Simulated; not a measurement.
input.yaml

```yaml
crystal:
  lattice:
    - [0.0, 2.8449690438, 2.8449690438]
    - [2.8449690438, 0.0, 2.8449690438]
    - [2.8449690438, 2.8449690438, 0.0]
  atoms:
    - { symbol: Ag, position: [0.125, 0.125, 0.125] }
    - { symbol: Ag, position: [0.875, 0.875, 0.875] }
hamiltonian:
  xc: pbesol
  pseudopotentials:
    kind: paw
    paw:
      Ag: "pseudopotentials/Ag.paw"
basis:
  ecutwfc: 420
  fft_grid_basis: typed
kpoints:
  mp_grid: { grid: [10, 10, 10], shift: [0, 0, 0] }
magnetization:
  spin_polarized: false
scf:
  occupations: { method: fermi_dirac, width: 0.1 }
relax:
  max_steps: 60
  f_tol: 0.01
  cell: {}
```

Terminal output

```
Warning: the record states the generating functional pbe (its physics header spells it `PBE`), which answers neither for hamiltonian.xc's functional nor for the pbesol family's — results may be inconsistent (PPs are generated against a specific XC)
Engine: dft, aarch64-unknown-linux-gnu
Pseudopotentials: kind: paw
Pseudopotential: Ag, paw, valence charge 19, recommended cutoff 420 eV (normal) 
Functional definition: PBEsol
  exchange = pbesol_x
  correlation = pbesol_c
Crystal: 2 atoms, lattice volume = 46.053 Å³
Basis set: ecut = 420 eV, 893 PW (Γ), exchange–correlation on 54×54×54 points (8 copies of the dense FFT grid, shifted against one another)
Bands: 23, of which v1, the nominal top of the filled ones, is band 19 counted from 1 (18 counted from 0)
Symmetry: 48 space group operations
Space group: Fd-3m (ITA 227), of the structure as read, at distance tolerance 3.6e-5 Å
k-points: 47 of 1000
Non-local potential: Ag, projectors of the file, l = 0: 3, l = 1: 2, l = 2: 2, l = 3: 1
PAW form: soft (Blöchl's): semilocal exchange-correlation on the pseudo side does not see the compensation charge
PAW frozen core: Ag, regenerated for the run's functional, and the local potential with it (the file was generated under x = pbe(κ = 0.804, μ = 0.2195149727645171), c = pbe(β = 0.06672455060314922))
PAW one-centre angular grid: Ag, 590 points (default); XC on 64 Gauss nodes
Initial density: superposition of atomic densities (neutral atoms: chi_scale 0, normalization atom), corrected by the library's trained network
Initial wavefunctions: pseudopotential atomic-orbital guess
Functional: x = pbesol(κ = 0.804, μ = 0.12345679012345678), c = pbesol(β = 0.046)
SCF iter   1: F=—  HF=-15042.252290 eV  |F-HF|=—  |Δ(HF+E_count)|=         —  Δρ=7.16e-3  dr2=2.30e-2  ethr=1.77e-3  ⟨swp⟩=5.4  Hψ=4146  notcnv=0
SCF iter   2: F=—  HF=-15042.247566 eV  |F-HF|=—  |Δ(HF+E_count)|=   4.72e-3  Δρ=1.84e-3  dr2=1.67e-3  ethr=6.05e-5  ⟨swp⟩=2.5  Hψ=2092  notcnv=0
SCF iter   3: F=—  HF=-15042.247167 eV  |F-HF|=—  |Δ(HF+E_count)|=   3.99e-4  Δρ=7.75e-4  dr2=2.38e-4  ethr=4.40e-6  ⟨swp⟩=2.3  Hψ=1426  notcnv=0
SCF iter   4: F=—  HF=-15042.247144 eV  |F-HF|=—  |Δ(HF+E_count)|=   2.25e-5  Δρ=1.70e-4  dr2=2.11e-5  ethr=6.27e-7  ⟨swp⟩=2.7  Hψ=1941  notcnv=0
SCF iter   5: F=—  HF=-15042.247160 eV  |F-HF|=—  |Δ(HF+E_count)|=   1.53e-5  Δρ=6.37e-5  dr2=2.77e-6  ethr=5.55e-8  ⟨swp⟩=1.4  Hψ=1102  notcnv=0
SCF iter   6: F=-15042.247160 eV  HF=-15042.247160 eV  |F-HF|=2.02e-8  |Δ(HF+E_count)|=   5.72e-7  Δρ=1.01e-5  dr2=3.36e-8  ethr=2.63e-10  ⟨swp⟩=3.1  Hψ=4184  notcnv=0
SCF 1 converged in 6 iterations: F = -15042.247160 eV  dr2 = 3.36e-8
relax step   1: F+E_penalty+E_count = -15042.24716027 eV  Δ(F+E_penalty+E_count) = +0.000e0 eV  max|allowed force component| = 6.939e-18 eV/Å  Δτ_max = 0.0000 Å  P = +12.329 GPa  Ω = 46.053 Å³  (6 SCF iters, dr2 threshold 1.00e-7 eV, accepted)
Crystal: 2 atoms, lattice volume = 53.123 Å³
...
Initial wavefunctions: pseudopotential atomic-orbital guess (no wavefunctions were taken with the density)
iter 1 solved again at ethr=6.10e-8 eV; its pass at ethr=3.10e-3 eV (dr2=2.32e-5 eV) is discarded
SCF iter   1: F=—  HF=-15042.530339 eV  |F-HF|=—  |Δ(HF+E_count)|=         —  Δρ=4.84e-4  dr2=5.62e-6  ethr=6.10e-8  ⟨swp⟩=3.0  Hψ=7059  notcnv=0
SCF iter   2: F=—  HF=-15042.531041 eV  |F-HF|=—  |Δ(HF+E_count)|=   7.02e-4  Δρ=2.41e-4  dr2=1.37e-6  ethr=1.48e-8  ⟨swp⟩=2.0  Hψ=1565  notcnv=0
SCF iter   3: F=—  HF=-15042.531231 eV  |F-HF|=—  |Δ(HF+E_count)|=   1.90e-4  Δρ=3.97e-5  dr2=5.55e-7  ethr=3.60e-9  ⟨swp⟩=2.0  Hψ=1987  notcnv=0
SCF iter   4: F=—  HF=-15042.531232 eV  |F-HF|=—  |Δ(HF+E_count)|=   9.18e-7  Δρ=1.38e-5  dr2=2.05e-8  ethr=1.46e-9  ⟨swp⟩=2.0  Hψ=1616  notcnv=0
SCF iter   5: F=—  HF=-15042.531233 eV  |F-HF|=—  |Δ(HF+E_count)|=   5.16e-7  Δρ=2.30e-6  dr2=4.90e-10  ethr=5.39e-11  ⟨swp⟩=2.0  Hψ=1583  notcnv=0
SCF iter   6: F=-15042.531233 eV  HF=-15042.531233 eV  |F-HF|=1.64e-11  |Δ(HF+E_count)|=   1.60e-8  Δρ=1.79e-7  dr2=8.58e-12  ethr=1.00e-12  ⟨swp⟩=4.1  Hψ=5141  notcnv=0
SCF 5 converged in 6 iterations: F = -15042.531233 eV  dr2 = 8.58e-12
relax step   5: F+E_penalty+E_count = -15042.53123292 eV  Δ(F+E_penalty+E_count) = -1.318e-3 eV  max|allowed force component| = 7.228e-18 eV/Å  Δτ_max = 0.0000 Å  P = +0.020 GPa  Ω = 54.984 Å³  stress off target by 2.03e-2 GPa  SCF on the basis re-selected at this cell (its energy is not comparable with the rows above)  (6 SCF iters)
basis re-selected at this cell: Δ(F+E_penalty+E_count) = -1.318e-3 eV, ΔP = +0.016 GPa vs the last step (what re-selecting the basis moved, of the pressure what is left beyond the Pulay correction that the steps carried, after the strain that the cell walked since its last selection, with what the two solves' SCF thresholds leave and, on support functions, any second-order correction that the steps lacked; it is no measure of the basis error at this ecutwfc). The dense FFT grid was sized anew with the basis: this SCF ran on 30×30×30 points, the steps before it on 27×27×27, so part of this shift can come from that change (see relax.cell in the input reference). This SCF's stress stands 2.03e-2 GPa from its target on what of the cell is left free (relax.cell.stress_tol is 5.00e-2 GPa) and its largest allowed force component is 7.23e-18 eV/Å (relax.f_tol is 1.00e-2 eV/Å): within both
SCF converged after 6 iterations
Free energy (F): -15042.531233 eV
Harris-Foulkes:  -15042.531233 eV  (|F-HF|=1.64e-11)
Internal energy: -15042.513912 eV  (E = F + TS)
E sigma→0 (E₀):  -15042.522573 eV
Entropy (-TS):   -0.017321 eV (-8.660 meV/atom)
Fermi energy:    8.639284 eV
--- Per-component energies (eV) ---
  E_band       = -774.823024
  E_kinetic    = 1055.636744
  E_local      = -6475.464246  (includes V_loc(G=0)·N_el)
  E_nonlocal   = 166.904970
  E_hartree    = 2885.139267
  E_xc         = -364.696690
  E_vxc        = -465.100661  (∫ρ·V_xc dr)
  E_paw        = -7671.679442  (= ΣΔE_a)
  E_vpaw       = -827.079237  (= ΣTr[D̂ρ^β])
  E_aug_tail   = 0.000600  (compensation charges beyond the density's cutoff)
  E_ewald      = -4639.000593
  E_core_change = 0.645478  (= ΣΔE_core)
  E_smearing   = -0.017321  (= −TS)
  E_closure    = -0.000000  (closes the sum)
  Σ components = -15042.531233   (vs F -15042.531233, Δ=0.00e0)
--- Forces (eV/Å), atoms counted from 1 ---
  atom   1  Ag     0.00000000     0.00000000     0.00000000
  atom   2  Ag    -0.00000000    -0.00000000    -0.00000000
  max |Σ_I F_I| component: 5.78e-19 eV/Å
--- Stress (GPa, compression-positive) ---
        0.020340       0.000000       0.000000
        0.000000       0.020340       0.000000
        0.000000       0.000000       0.020340
  P = ⅓ Tr σ = 0.0203 GPa (0.203 kbar)
--- Relaxed structure (4 steps of the walk, 4 accepted, 1 SCFs on fresh bases) ---
  F+E_penalty+E_count = -15042.53123292 eV   max|allowed force component| = 7.228e-18 eV/Å   (the final SCF, on the basis selected at the relaxed cell)
  cell:  # Å, volume = 54.9839 Å³
    - [1.5867307021584076e-33, 3.0181114417628874, 3.0181114417628874]
    - [3.0181114417628874, 1.5158731747469229e-33, 3.0181114417628874]
    - [3.0181114417628874, 3.0181114417628874, 7.388289447698605e-34]
  atoms:
    - { symbol: Ag, position: [0.12499999999999999, 0.12499999999999999, 0.12499999999999999] }
    - { symbol: Ag, position: [0.8749999999999999, 0.8749999999999999, 0.8749999999999999] }
```

Timing: the PBEsol relaxation behind this (2 atoms in its input) took 4.8 s on 2 threads (processor not recorded). The program was a development build.
